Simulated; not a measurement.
**NaFeAs (P4/nmm): which magnetic order lies lowest**

One table from this session's results is given with a row withheld; the runs are named, their logs left out.

Method: DFT PBE, scalar-relativistic, plane waves, PAW.

### Starting point

The structure is tetragonal, space group P4/nmm (No. 129). Conventional cell: a = 3.803 Å, b = 3.803 Å, c = 7.516 Å, α = 90.00°, β = 90.00°, γ = 90.00°. Na (site symmetry 4mm) is surrounded by 5 As at 2.91 to 3.26 Å and 4 Fe at 3.29 Å. Fe (site symmetry -4m2) is surrounded by 4 As at 2.46 Å and 4 Fe at 2.69 Å. As (site symmetry 4mm) is surrounded by 4 Fe at 2.46 Å and 5 Na at 2.91 to 3.26 Å.

Structure file:

```cif
data_structure
_symmetry_space_group_name_H-M 'P 1'
_symmetry_Int_Tables_number 1
_cell_length_a 3.8027
_cell_length_b 3.8027
_cell_length_c 7.5156
_cell_angle_alpha 90.000
_cell_angle_beta 90.000
_cell_angle_gamma 90.000
_cell_volume 108.68
loop_
_atom_site_label
_atom_site_type_symbol
_atom_site_fract_x
_atom_site_fract_y
_atom_site_fract_z
_atom_site_occupancy
Na1 Na 0.00000 0.50000 0.35800 1
Na2 Na 0.50000 0.00000 0.64200 1
Fe1 Fe 0.00000 0.00000 0.00000 1
Fe2 Fe 0.50000 0.50000 0.00000 1
As1 As 0.50000 0.00000 0.20847 1
As2 As 0.00000 0.50000 0.79153 1
```

An earlier run at PBE left this cell at 18.113 Å³/atom and 0.01 GPa (4×4×4 mesh).

Set-up of the first run:

File input.yaml:

```yaml
crystal:
  lattice:
    - [3.8027297479, 0.0, 0.0]
    - [0.0, 3.8027297479, 0.0]
    - [0.0, 0.0, 7.5155703167]
  atoms:
    - { symbol: Na, position: [0.0, 0.5, 0.3579981763] }
    - { symbol: Na, position: [0.5, 0.0, 0.6420018237] }
    - { symbol: Fe, position: [0.0, 0.0, 0.0], spin: 2.5 }
    - { symbol: Fe, position: [0.5, 0.5, 0.0], spin: -2.5 }
    - { symbol: As, position: [0.5, 0.0, 0.2084729654] }
    - { symbol: As, position: [0.0, 0.5, 0.7915270346] }
basis:
  ecutwfc: 300
  ecutrho_ratio: 4
kpoints:
  mp_grid: { grid: [4, 4, 4] }
hamiltonian:
  xc: pbe
scf:
  occupations: { method: gaussian, width: 0.05 }
  lower_state_search: "off"
output:
  forces: true
  stress: true
  eigenvalues: true
  populations: true
magnetization:
  spin_polarized: true
```

On the command line:

```bash
$ dft run input.yaml --threads 1 --pin off --max-ram 2560MiB --backend cpu --events-out ev --progress --plain --runs-dir out
```

Among the steps run: Antiferromagnetic, in the cell as typed; Ferromagnetic, larger cell; Antiferromagnetic, propagation vector (0, 0, 1/2); No spin polarisation.

One table of the session follows, with a row left open; its other results are not shown here.

| order | above the lowest (meV/atom) | largest moment (μB) | pressure (GPa) |
| --- | --- | --- | --- |
| ferromagnetic | ? | ? | ? |
| antiferromagnetic, in the cell as typed | 8.1 | 2.06 | -0.5 |
| antiferromagnetic, propagation vector (0, 0, 1/2) | 2.1 | 2.24 | -0.1 |
| no spin polarisation | 85.0 | 0.00 | -5.0 |

Estimate the missing values for ferromagnetic.

**Answer.** above the lowest (meV/atom): 0.0; largest moment (μB): 2.26; pressure (GPa): 0.0. In the column «above the lowest (meV/atom)» it is the lowest.

The first row is the run of the earlier session that started with parallel moments (-3607.7712 eV/atom). A larger cell is measured against the parallel state in that same cell where that was run, so that mesh errors cancel.

Caveats from the session: These runs use low settings on purpose, so the order of the states isn't a property of the material. Only these orders were tried, at zero temperature; the one found in experiment may not be among them. Warnings in the runs' records: cutoff below recommended.

Cost: 5 of the runs behind this (inputs of 6 to 12 atoms) took 2 s to 3.9 min of wall time each (median 9 s), on one thread of Intel Xeon 6975P-C (Granite Rapids). The hosts were shared with other jobs. The program was a development build.
